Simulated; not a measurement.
Level of theory: DFT PBE, scalar-relativistic, plane waves, PAW. Settings: cutoff 420 eV, Γ-centred meshes spaced at most about 0.3 Å⁻¹, and about 0.25 Å⁻¹ or finer for metals (2π included), Gaussian smearing. No spin polarisation.

These are static total energies at zero pressure.

Two forms of ZrSiRu₄ were relaxed alike.

A.

```
CELL_PARAMETERS angstrom
0.00000 3.61108 3.61108
3.61108 0.00000 3.61108
3.61108 3.61108 0.00000
ATOMIC_POSITIONS crystal
Zr 0.50000 0.50000 0.50000
Si 0.25000 0.25000 0.25000
Ru 0.87617 0.87617 0.87617
Ru 0.87617 0.87617 0.37149
Ru 0.87617 0.37149 0.87617
Ru 0.37149 0.87617 0.87617
```

B.

```
CELL_PARAMETERS angstrom
4.33526 0.00000 0.00000
-2.16763 3.75445 0.00000
0.00000 0.00000 5.65044
ATOMIC_POSITIONS crystal
Zr 0.00000 0.00000 0.50000
Si 0.00000 0.00000 0.00000
Ru 0.33333 0.66667 0.77959
Ru 0.33333 0.66667 0.22041
Ru 0.66667 0.33333 0.77959
Ru 0.66667 0.33333 0.22041
```

**Question.** Which form is favoured at zero pressure, and by what margin per atom?

**Answer.** B is lower, by 216 meV/atom. A has space group F-43m (No. 216), 15.7 Å³/atom and no gap on its mesh; B has space group P6/mmm (No. 191), 15.3 Å³/atom and no gap. Counting Ru or Zr atoms around Si (for each partner element, those within 1.25 times its shortest distance or 1.15 times the sum of covalent radii, where it is the nearest in units of that sum or under 1.3), A has Si 16 and B has Si 14. In A, Zr is surrounded by 12 Ru at 3.00 Å and 4 Si at 3.13 Å; Si has 12 Ru at 2.99 Å and 4 Zr at 3.13 Å; around Ru lie 6 Ru at 2.53–2.58 Å, 3 Si at 2.99 Å and 3 Zr at 3.00 Å. In B, Zr has 2 Si at 2.83 Å and 12 Ru at 2.96 Å; Si has 12 Ru at 2.80 Å and 2 Zr at 2.83 Å; around Ru lie 4 Ru at 2.49–2.50 Å, 3 Si at 2.80 Å, 3 Zr at 2.96 Å and 1 Ru at 3.16 Å. Both come from invented guesses.

Cells relaxed within their symmetry can be saddle points.
